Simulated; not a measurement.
Computed with DFT PBE, scalar-relativistic, plane waves, PAW, and for the lanthanide a 4f-in-core norm-conserving potential. Several structures of PrMo2 were relaxed, and the powder pattern of one of them was computed from 10° to 70° in 2θ (λ = 1.5406 Å; lines under 1 % are left out).

Cu Kα1 powder pattern (kinematic, no thermal factors).
```
2θ (°)  relative intensity
 15.50                   7
 26.27                  52
 29.60                   5
 31.29                  41
 34.51                  26
 35.74                   2
 39.17                 100
 40.50                   7
 47.26                  11
 51.44                  23
 54.64                   6
 58.67                  11
 60.48                   1
 61.02                  19
 61.45                  23
 62.58                   4
 63.43                   9
 65.27                   3
 67.44                   3
```

Question: Which structure gives it?
A.

```cif
data_structure
_symmetry_space_group_name_H-M 'P6/mmm'
_symmetry_Int_Tables_number 191
_cell_length_a 4.1263
_cell_length_b 4.1263
_cell_length_c 4.9709
_cell_angle_alpha 90.000
_cell_angle_beta 90.000
_cell_angle_gamma 120.000
_cell_volume 73.30
loop_
_atom_site_label
_atom_site_type_symbol
_atom_site_symmetry_multiplicity
_atom_site_Wyckoff_symbol
_atom_site_fract_x
_atom_site_fract_y
_atom_site_fract_z
_atom_site_occupancy
Pr1 Pr 1 b 0.00000 0.00000 0.50000 1
Mo1 Mo 2 c 0.66667 0.33333 0.00000 1
```

B.

```cif
data_structure
_symmetry_space_group_name_H-M 'P4_2/nmc:1'
_symmetry_Int_Tables_number 137
_cell_length_a 3.5497
_cell_length_b 3.5497
_cell_length_c 11.4274
_cell_angle_alpha 90.000
_cell_angle_beta 90.000
_cell_angle_gamma 90.000
_cell_volume 143.99
loop_
_atom_site_label
_atom_site_type_symbol
_atom_site_symmetry_multiplicity
_atom_site_Wyckoff_symbol
_atom_site_fract_x
_atom_site_fract_y
_atom_site_fract_z
_atom_site_occupancy
Pr1 Pr 2 a 0.00000 0.00000 0.00000 1
Mo1 Mo 4 d 0.00000 0.50000 0.26994 1
```

C.

```cif
data_structure
_symmetry_space_group_name_H-M 'I4/mmm'
_symmetry_Int_Tables_number 139
_cell_length_a 3.2978
_cell_length_b 3.2978
_cell_length_c 11.5153
_cell_angle_alpha 90.000
_cell_angle_beta 90.000
_cell_angle_gamma 90.000
_cell_volume 125.23
loop_
_atom_site_label
_atom_site_type_symbol
_atom_site_symmetry_multiplicity
_atom_site_Wyckoff_symbol
_atom_site_fract_x
_atom_site_fract_y
_atom_site_fract_z
_atom_site_occupancy
Pr1 Pr 2 a 0.00000 0.00000 0.00000 1
Mo1 Mo 4 e 0.00000 0.00000 0.30450 1
```

Answer: B. Its strongest line, at 2θ = 39.17°, has d = λ/(2 sin θ) = 2.298 Å and is the (1 1 2) reflection of the conventional P4_2/nmc cell with a = 3.550 Å, c = 11.427 Å. The others have their strongest lines at 30.8° (A); 35.9° (C).

The cells needn't be stable.

The lanthanide is trivalent by construction, without f bands, f moments or other valences.
